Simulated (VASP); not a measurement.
# HfS2 in VASP: a series of runs, part 2 of 2

VASP 6.6.1. Earlier steps stand in the parts before.

## (4) Single point, PBE+D3(BJ)

This run uses another cell than the first one, of 120.94 Å³/atom, 0.915 times its volume.

INCAR reads:

```
SYSTEM = HfS2
PREC = Accurate
ENCUT = 520
EDIFF = 1E-6
ISMEAR = 0
SIGMA = 0.02
LREAL = .FALSE.
LASPH = .TRUE.
NELM = 100
ALGO = Normal
ISIF = 2
LWAVE = .FALSE.
LCHARG = .FALSE.
LDIPOL = .TRUE.
IDIPOL = 3
DIPOL = 0.5 0.5 0.500
GGA = PE
IVDW = 12
NBANDS = 18
```

KPOINTS reads:

```
Automatic mesh
0
G
  9 9 1
  0 0 0
```

POSCAR reads:

```
HfS2
1.0
    3.6183568461      0.0000000000      0.0000000000
   -1.8091784231      3.1335889487      0.0000000000
    0.0000000000      0.0000000000     32.0000000000
Hf S
1 2
Direct
    0.0000000000      0.0000000000      0.5000000000
    0.3333333333      0.6666666667      0.5454830430
    0.6666666667      0.3333333333      0.4545169570
```

Potentials or basis: VASP PAW PBE potentials, release 64 (Hf_pv, S).

On the command line:

```sh
$ cat potpaw_PBE.64/Hf_pv/POTCAR potpaw_PBE.64/S/POTCAR > POTCAR
$ mpirun -np 1 vasp_std > vasp.out
```

OUTCAR:

```text
SYSTEM = HfS2
   PREC = Accurate
   ENCUT = 520
   EDIFF = 1E-6
   ISMEAR = 0
   LREAL = .FALSE.
   LASPH = .TRUE.
   NELM = 100
   ISIF = 2
   GGA = PE
   IVDW = 12
 IVDW          = 12

 ion  position               nearest neighbor table
   1  0.000  0.000  0.500-   2 2.55   3 2.55   3 2.55   2 2.55   3 2.55   2 2.55
   2  0.333  0.667  0.545-   1 2.55   1 2.55   1 2.55
   3  0.667  0.333  0.455-   1 2.55   1 2.55   1 2.55

  LATTYP: Found a hexagonal cell.
 ALAT       =     3.6183568461
 C/A-ratio  =     8.8437932910

  Lattice vectors:

 A1 = (   3.6183568461,   0.0000000000,   0.0000000000)
 A2 = (  -1.8091784231,   3.1335889487,   0.0000000000)
 A3 = (   0.0000000000,   0.0000000000,  32.0000000000)

Analysis of symmetry for initial positions (statically):
=====================================================================
 Subroutine PRICEL returns:
 Original cell was already a primitive cell.

 Routine SETGRP: Setting up the symmetry group for a
 hexagonal supercell.

 Subroutine GETGRP returns: Found 12 space group operations
 (whereof 12 operations were pure point group operations)
 out of a pool of 24 trial point group operations.

The static configuration has the point symmetry D_3d.

Analysis of symmetry for dynamics (positions and initial velocities):
=====================================================================
 Subroutine PRICEL returns:
 Original cell was already a primitive cell.

 Routine SETGRP: Setting up the symmetry group for a
 hexagonal supercell.

 Subroutine GETGRP returns: Found 12 space group operations
 (whereof 12 operations were pure point group operations)
 out of a pool of 24 trial point group operations.

The dynamic configuration has the point symmetry D_3d.

 Subroutine INISYM returns: Found 12 space group operations
 (whereof 12 operations are pure point group operations),
 and found     1 'primitive' translations

[... 108 lines left out ...]
   GGA     = PE    functional components
   LHFCALC =     F    Hartree Fock is set to
   AEXX    =    0.0000 exact exchange contribution
   IVDW    =    12    specifies the selected vdW correction
   LEPSILON=     F    determine dielectric tensor
   LRPA    =     F    only Hartree local field effects (RPA)
 non-spin polarized calculation
 Gauss-broadening in eV      SIGMA  =   0.02
  energy-cutoff  :      520.00
  volume of cell :      362.83
 maximum number of plane-waves:      9795
 NGX is ok and might be reduce to    28
   NGX = 13   NGY = 13   NGZ =119

 dipolmoment           0.000000      0.000000     -0.000000 electrons x Angstroem

 number of electron      22.0000001 magnetization

 dipolmoment           0.000000      0.000000      0.000000 electrons x Angstroem

 Free energy of the ion-electron system (eV)
  ---------------------------------------------------
  ext. energy  EPLUGINS =         0.00000000
  ---------------------------------------------------
  free energy    TOTEN  =       -22.91955175 eV

  energy without entropy =      -22.91955175  energy(sigma->0) =      -22.91955175

 E-fermi :  -4.3876     XC(G=0):  -2.1015

 val. band max:       -4.5878397326   @ k =   0.0000   0.0000   0.0000
 cond. band min:      -3.3412440574   @ k =   0.4444   0.0000   0.0000
 fundamental gap:      1.2465956751
 Fermi energy:        -4.3875814766

 k-point     1 :       0.0000    0.0000    0.0000
  band No.  band energies     occupation
      1     -35.2435      2.00000
      2     -35.1313      2.00000
      3     -35.1313      2.00000
      4     -17.4354      2.00000
      5     -16.0489      2.00000
      6      -8.7013      2.00000
[... 229 lines left out ...]
      5     -15.9678      2.00000
      6      -8.3262      2.00000
[... 10 lines left out ...]
     17       3.3610      0.00000
     18       4.5699      0.00000

------------------------ aborting loop because EDIFF is reached ----------------------------------------

 vacuum level on the upper side and lower side of the slab       (xc-potential included)        -0.006        -0.006

 Edisp (eV)   -0.68518

 E8    (eV) :    -0.3147

  FORCE on cell =-STRESS in cart. coord.  units (eV):
  Direction    XX          YY          ZZ          XY          YZ          ZX
  --------------------------------------------------------------------------------------
  -------------------------------------------------------------------------------------
  Total      -0.26414    -0.26414    -0.21762     0.00000     0.00000     0.00000
  in kB      -1.16640    -1.16640    -0.96096     0.00000     0.00000     0.00000
  external pressure =       -1.10 kB  Pullay stress =        0.00 kB

 VOLUME and BASIS-vectors are now :
 -----------------------------------------------------------------------------
  energy-cutoff  :      520.00
  volume of cell :      362.83
      direct lattice vectors                 reciprocal lattice vectors
     3.618356846  0.000000000  0.000000000     0.276368540  0.159561451  0.000000000
    -1.809178423  3.133588949  0.000000000     0.000000000  0.319122902  0.000000000
     0.000000000  0.000000000 32.000000000     0.000000000  0.000000000  0.031250000

 POSITION                                       TOTAL-FORCE (eV/Angst)
 -----------------------------------------------------------------------------------
      0.00000      0.00000     16.00000        -0.000000      0.000000      0.000000
     -0.00000      2.08906     17.45546         0.000000      0.000000     -0.068206
      1.80918      1.04453     14.54454        -0.000000      0.000000      0.068206
 -----------------------------------------------------------------------------------
    total drift:                                0.000000      0.000000      0.000000

  FREE ENERGIE OF THE ION-ELECTRON SYSTEM (eV)
  ---------------------------------------------------
  free  energy   TOTEN  =       -23.6047351443 eV

  energy  without entropy=      -23.6047351443  energy(sigma->0) =      -23.60473514

 vacuum level on the upper side and lower side of the slab         1.752         1.752
```

It took 86 s on 1 thread of AMD EPYC 9R45 (Zen 5), shared host; peak memory 0.44 GiB.

Results:

```
Free energy                : -23.6047 eV
Largest force              : 0.068 eV/Å
Band gap on the k mesh     : 1.25 eV, indirect (least direct gap 2.08 eV)
Dispersion energy per atom : -0.228 eV
```

Forces on the atoms (eV/Å):
```
Hf   0.000  0.000  0.000
S    0.000  0.000 -0.068
S    0.000  0.000  0.068
```

Caveat: spin-orbit coupling is left out, which moves the levels of the heavy elements. A hybrid or GW would open this gap; PBE tends to underestimate it.

## (5) The runs side by side

| cell | k mesh | smearing | gap on the mesh (eV) | largest force (eV/Å) |
| --- | --- | --- | --- | --- |
| the lower layer alone in the bilayer's cell | 9 × 9 × 1 | gaussian 0.05 eV | 1.25 | 0.07 |
| P-3m1, 132.24 Å³/atom | 6 × 6 × 1 | gaussian 0.1 eV | 1.11 | 2.17 |
| P-3m1, 120.94 Å³/atom | 9 × 9 × 1 | gaussian 0.02 eV | 1.25 | 0.07 |

Alike in all rows: task single point; level PBE+D3(BJ); potentials or basis VASP PAW PBE potentials, release 64 (Hf_pv, S); no spin polarisation; cutoff (eV) 520.

Caveats: spin-orbit coupling is left out, which moves the levels of the heavy elements.

Total energies depend on the potentials used, so only differences within one code and one set of settings carry meaning.
